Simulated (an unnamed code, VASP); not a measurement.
## One calculation of InGa3N4, two programs

```
In Ga N
1.0
     4.41359    0.00000    0.00000
     0.00000    4.41359    0.00000
     0.00000    0.00000    4.41359
In Ga N
1 3 4
Direct
  0.50000 0.50000 0.50000
  0.00000 0.50000 0.00000
  0.00000 0.00000 0.50000
  0.50000 0.00000 0.00000
  0.50000 0.00000 0.50000
  0.00000 0.00000 0.00000
  0.50000 0.50000 0.00000
  0.00000 0.50000 0.50000
```

Alike in both runs: task single point; functional PBE; k mesh 4 × 4 × 4; occupations gaussian, width 0.1 eV; collinear spin.

|  | VASP | unnamed code |
| --- | --- | --- |
| version | VASP 6.6.1 | unnamed code |
| potentials or method | VASP PAW PBE potentials, release 64 (In_d, Ga_d, N) | scalar-relativistic, plane waves, PAW |
| plane-wave cutoff (eV) | 520 | 420 |
| valence electrons in the cell | 72 | 72 |

|  | VASP | unnamed code | unnamed code less VASP |
| --- | --- | --- | --- |
| gap on the k mesh at the Fermi level (eV) | none | none | - |
| pressure (GPa) | 0.1 | -0.4 | -0.50 |
| net moment per atom (μB) | 0.00 | 0.00 | 0.000 |

A gap of «none» marks a metal or a gap that the smearing closes. The functional is the same, so the differences come from potentials, cutoffs and numerics. The unnamed code warned: «seeded_moment_not_kept».

Cost of the runs:

- unnamed code: 8.3 s of wall time on 1 thread of an Intel Xeon Platinum 8259CL (Skylake/Cascade Lake), started by `dft run input.yaml --threads 1 --pin off --max-ram 2560MiB --backend cpu --events-out ev --progress --plain --runs-dir out`.

Each time is that of a single run on a host shared with other jobs, which can slow it. A time includes anything else that the run computed. The unnamed code was a development build.
